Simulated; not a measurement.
# Computed properties of La4Y2O9 (B-type sites, Cm)

All numbers come from an electronic-structure code. (Calculated; non-magnetic; the phase may be known or hypothetical.)

The cell is La4Y2O9 on the sites of the B-type structure (relaxed group Cm); cell and atoms were relaxed with r2SCAN. Space group Cm (No. 8), monoclinic; a = 14.523 Å, b = 3.676 Å, c = 9.053 Å, β = 100.8° in the conventional setting, 15.82 Å³ an atom. Y is surrounded by 6 O at 2.24–2.62 Å; La is surrounded by 7 O at 2.35–2.73 Å; Y is surrounded by 6 O at 2.19–2.54 Å; La is surrounded by 7 O at 2.39–2.85 Å; La is surrounded by 7 O at 2.36–2.81 Å; La is surrounded by 7 O at 2.34–2.72 Å; O is surrounded by 3 La at 2.47–2.53 Å and 2 Y at 2.62 Å; O is surrounded by 4 La at 2.34–2.39 Å (further sites aren't listed).

```yaml
crystal:
  lattice:
    - [7.26144, -1.83790, -0.04869]
    - [7.26144, 1.83790, -0.04869]
    - [-1.64021, 0.00000, 8.90358]
  atoms:
    - { symbol: Y, position: [0.37148, 0.37148, 0.49864] }
    - { symbol: La, position: [0.63331, 0.63331, 0.49106] }
    - { symbol: Y, position: [0.97270, 0.97270, 0.18178] }
    - { symbol: La, position: [0.31416, 0.31416, 0.85915] }
    - { symbol: La, position: [0.69639, 0.69639, 0.14376] }
    - { symbol: La, position: [0.03842, 0.03842, 0.80626] }
    - { symbol: O, position: [0.86808, 0.86808, 0.70371] }
    - { symbol: O, position: [0.18052, 0.18052, 0.97824] }
    - { symbol: O, position: [0.18091, 0.18091, 0.64936] }
    - { symbol: O, position: [0.51482, 0.51482, 0.64199] }
    - { symbol: O, position: [0.46443, 0.46443, 0.32686] }
    - { symbol: O, position: [0.50598, 0.50598, 0.00621] }
    - { symbol: O, position: [0.83441, 0.83441, 0.03438] }
    - { symbol: O, position: [0.79892, 0.79892, 0.38950] }
    - { symbol: O, position: [0.12547, 0.12547, 0.28909] }
```

Band edges at fixed r2SCAN geometry:
```
  level  k mesh  gap (eV)      kind                       edges  least direct gap (eV)
PBE+SOC   8×8×4      3.46  indirect                      D → Y₂                   3.70
 r2SCAN   8×8×4      3.95  indirect  (-0.104, 3/8, -0.344) → Y₂                   4.15
  HSE06   4×4×2      5.00  indirect  (-0.104, 3/8, -0.344) → Y₂                   5.20
   PBE0   4×4×2      5.75  indirect  (-0.104, 3/8, -0.344) → Y₂                   5.95
```
Wave cutoffs: 420 eV, 500 eV (r2SCAN).
Points off the special ones are mesh points or PBE's searched band edges, reused at the other levels. PBE's own run along the path (3.50 eV) came before the search for the edges and missed one, so it isn't listed.

HSE06 gives an indirect gap of 5.00 eV, from k = (-0.104, 3/8, -0.344) to Y₂; the least direct gap is 5.20 eV at Y₂.

All these functionals give a gap of the same kind, indirect.

r2SCAN (ground state on 6×6×2): The electronic dielectric tensor ε∞ is 4.17, 4.32 and 4.32 along x, y and z. Born charges, averaged over directions: Y +3.68 to +3.83, La +4.03 to +4.09, O -2.75 to -2.51 e. The program notes that the ground state's band table doesn't vouch for all the bands that the response reads.

Only the levels marked +SOC include spin-orbit coupling.

Coordinates of k points refer to the reciprocal vectors of the primitive cell of the runs.

The meshes of the hybrids are coarse, so their gaps aren't converged to the digits shown.

Cost: 8 timed runs behind this (inputs of 15 atoms) took 19 s to 2.9 min of wall time each (median 56 s), on one NVIDIA H100 GPU, with 2 threads of AMD EPYC 7R13 (Zen 3). Of these: r2SCAN single point, 19 s; PBE band structure, 20 s; r2SCAN relaxation, 53 s; PBE relaxation, 60 s; PBE0 single point, 2 min; HSE06 single point, 2.2 min. This isn't a like-for-like benchmark. The hosts were shared, and the program was a development build.
